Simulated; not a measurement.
Level of theory: DFT PBE, scalar-relativistic, plane waves, PAW. All cells share a 420 eV cutoff and Γ-centred k meshes spaced about 0.3 Å⁻¹ or finer (0.25 for metals, 2π included). No spin polarisation.

Relaxed structures of Ca2ZrSe4, with energies over the first row. Coordination counts Se atoms around Ca and Zr (those within 1.25 times the shortest such distance or 1.15 times the sum of covalent radii; a plus sign parts nearer from farther groups).

```json
{"#": "1", "form": "Cmmm", "sites": "Ca 4f; Zr 2a; Se 4i, 4h", "V (Å³/atom)": "28.6", "coordination": "Ca 6, Zr 6", "ΔE (meV/atom)": "0"}
{"#": "2", "form": "I4/mmm", "sites": "Ca 4e; Zr 2a; Se 4c, 4e", "V (Å³/atom)": "28.6", "coordination": "Ca 1+4, Zr 6", "ΔE (meV/atom)": "273"}
```

A further structure, relaxed alike:

```cif
data_structure
_symmetry_space_group_name_H-M 'P2/m'
_symmetry_Int_Tables_number 10
_cell_length_a 6.8205
_cell_length_b 4.0738
_cell_length_c 7.0472
_cell_angle_alpha 90.000
_cell_angle_beta 106.775
_cell_angle_gamma 90.000
_cell_volume 187.47
loop_
_atom_site_label
_atom_site_type_symbol
_atom_site_symmetry_multiplicity
_atom_site_Wyckoff_symbol
_atom_site_fract_x
_atom_site_fract_y
_atom_site_fract_z
_atom_site_occupancy
Ca1 Ca 1 g 0.50000 0.00000 0.50000 1
Ca2 Ca 1 e 0.50000 0.50000 0.00000 1
Zr1 Zr 1 a 0.00000 0.00000 0.00000 1
Se1 Se 2 n 0.21911 0.50000 0.24033 1
Se2 Se 2 m 0.76214 0.00000 0.23482 1
```

Q: Where does it fall in the ranking, and at what energy?

A: It falls between rows 1 and 2, 125 meV/atom above row 1, with space group P2/m (No. 10) and 26.8 Å³/atom. Counting Se atoms around Ca and Zr, this cell and row 1 both have Ca 6, Zr 6. Ca on its first site is surrounded by 6 Se at 2.94–3.02 Å; Ca on its second site has 6 Se at 2.89–2.90 Å; Zr has 2 Se at 2.63 Å and 4 Se at 2.79 Å; Se on its first site is surrounded by 2 Zr at 2.79 Å and 3 Ca at 2.90–3.02 Å; 1 more site not described.

Trial moments fell under 0.15 μB along the way in I4/mmm; another start might hold them. With atoms moved at random, row 1 came back. Row 2 and the further cell had no clear such test and can be saddle points.

Wall-clock times, where recorded: PBE single point (7 atoms), 87 s on one thread; PBE cell relaxation (3 runs, 7 atoms), 2.3 to 7.7 min each on one thread; PBE phonon run, 19 min on 3 threads. They ran on Arm Neoverse V1. Launch command of the longest: `dft run input.yaml --threads 3 --pin off --max-ram 7680MiB --backend cpu --events-out ev --progress --plain --runs-dir out`. The times give a sense of scale, and aren't a controlled comparison. The hosts were shared, so the times are rough. The program was a development build.
